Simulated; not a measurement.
# ThN (PbO type): other levels of theory at one geometry

One table from this session's results is given with a row withheld; the runs are named, their logs left out.

Program: an electronic-structure code. Level of theory: DFT at several levels, plane waves, PAW. These are calculated values, not measurements.

## The structure to begin with

It takes space group P4/nmm (No. 129, tetragonal). The conventional cell has a = 4.162 Å, b = 4.162 Å, c = 5.967 Å, α = 90.00°, β = 90.00°, γ = 90.00°. Th (site symmetry 4mm) has 4 N at 2.35 Å as nearest neighbours. N (site symmetry -4m2) has 4 Th at 2.35 Å as nearest neighbours.

Structure file:

```
CELL_PARAMETERS angstrom
4.16196 0.00000 0.00000
0.00000 4.16196 0.00000
0.00000 0.00000 5.96659
ATOMIC_POSITIONS crystal
Th 0.50000 0.00000 0.18377
Th 0.00000 0.50000 0.81623
N 0.00000 0.00000 0.00000
N 0.50000 0.50000 0.00000
```

An earlier run at PBE left this cell at 25.838 Å³/atom and -0.07 GPa (8×8×6 mesh), a metal on this mesh.

Levels to run: PBE+SOC; r²SCAN; PBEsol; LDA; HSE06. Hardware: 2 threads of an x86-64 CPU, shared host.

The first run:

Input file input.yaml:

```yaml
crystal:
  lattice:
    - [4.1619587658, 0.0, 0.0]
    - [0.0, 4.1619587658, 0.0]
    - [0.0, 0.0, 5.9665919813]
  atoms:
    - { symbol: Th, position: [0.5, 0.0, 0.1837670164] }
    - { symbol: Th, position: [0.0, 0.5, 0.8162329836] }
    - { symbol: "N", position: [0.0, 0.0, 0.0] }
    - { symbol: "N", position: [0.5, 0.5, 0.0] }
basis:
  ecutwfc: 420
  ecutrho_ratio: 4
kpoints:
  mp_grid: { grid: [8, 8, 6] }
hamiltonian:
  xc: pbe
scf:
  occupations: { method: gaussian, width: 0.05 }
output:
  forces: true
  stress: true
  eigenvalues: true
  populations: true
  hubbard: { sites: [{ species: Th, l: f }] }
  dos: { projected: true, de: 0.02 }
magnetization:
  noncollinear: true
  spin_orbit: true
```

Among the steps run: PBE+SOC; r²SCAN; PBEsol; LDA; HSE06.

One of the session's tables, all rows but one given; the rest of the session is left out.

```
  level  pressure (GPa)
    PBE            -0.1
    LDA            -4.8
 PBEsol            -3.0
PBE+SOC               ?
 r²SCAN            -0.1
  HSE06            -1.5
```

Q: Estimate the row for PBE+SOC from the others.

The run gave: pressure (GPa): -0.5. In the column «pressure (GPa)» it lies between HSE06 (-1.5) and PBE (-0.1).

The pressure runs from -4.8 GPa (LDA) to -0.1 GPa (PBE); a negative pressure means that level wants a smaller cell, a positive one a larger cell. Total energies of different levels have different zeros and can't be compared.

Caveats from the session: Warnings in the runs' records: stress scf threshold loose, filled band counts differ across k points, stress exchange threshold loose.

Wall times with 4 atoms in the input: LDA single point, 5.7 s; PBEsol single point, 5.8 s; r2SCAN single point, 16 s; PBE single point, 41 s; PBE single point with spin-orbit coupling, 52 s; HSE06 single point, 1.8 min. They ran on 2 threads of Arm Neoverse V1. Launch command: `dft run input.yaml --threads 2 --pin off --max-ram 3072MiB --backend cpu --events-out ev --progress --plain --runs-dir out`. This isn't a like-for-like benchmark. The machines were shared, so the times are rough. The program was a development build.
